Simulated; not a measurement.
## Structure optimisation: lanthanum, bcc

Method: DFT, PBEsol, plane waves (420 eV) with PAW, scalar-relativistic. The PAW files were generated under PBE, with cores re-solved for the functional.

k-point mesh 11×11×11, Fermi-Dirac smearing 0.1 eV, no spin polarisation. Cell and atoms relax.

Starting structure:

```yaml
crystal:
  lattice:
    - [-2.1069968026, 2.1069968026, 2.1069968026]
    - [2.1069968026, -2.1069968026, 2.1069968026]
    - [2.1069968026, 2.1069968026, -2.1069968026]
  atoms:
    - { symbol: La, position: [0.0, 0.0, 0.0] }
hamiltonian:
  xc: pbesol
  pseudopotentials:
    kind: paw
    paw:
      La: "pseudopotentials/La.paw"
basis:
  ecutwfc: 420
  fft_grid_basis: typed
kpoints:
  mp_grid: { grid: [11, 11, 11], shift: [0, 0, 0] }
magnetization:
  spin_polarized: false
scf:
  occupations: { method: fermi_dirac, width: 0.1 }
relax:
  max_steps: 60
  f_tol: 0.01
  cell: {}
```

Task: What cell does the relaxation end in?

Result: Im-3m with a = 4.116 Å; 34.86 Å³ per atom against 37.42 at the start (-6.8 %).

Task: How much energy does the relaxation gain?

Result: 14.0 meV per atom.

Path of the relaxation (the plane waves are chosen anew near the end, which can shift the energy a little):

```tsv
step	E − E(final) (meV/atom)	V (Å³/atom)	P (GPa)	max force (eV/Å)
0	13.98	37.416	-1.72	0.000
1	2.22	35.892	-0.72	0.000
2	-0.04	34.858	0.04	0.000
3	0.00	34.858	0.04	0.000
```

Run time: the PBEsol relaxation behind this took 2.9 s of wall time on 2 threads of Arm Neoverse V1. The host was shared, so the time is rough. The program was a development build.
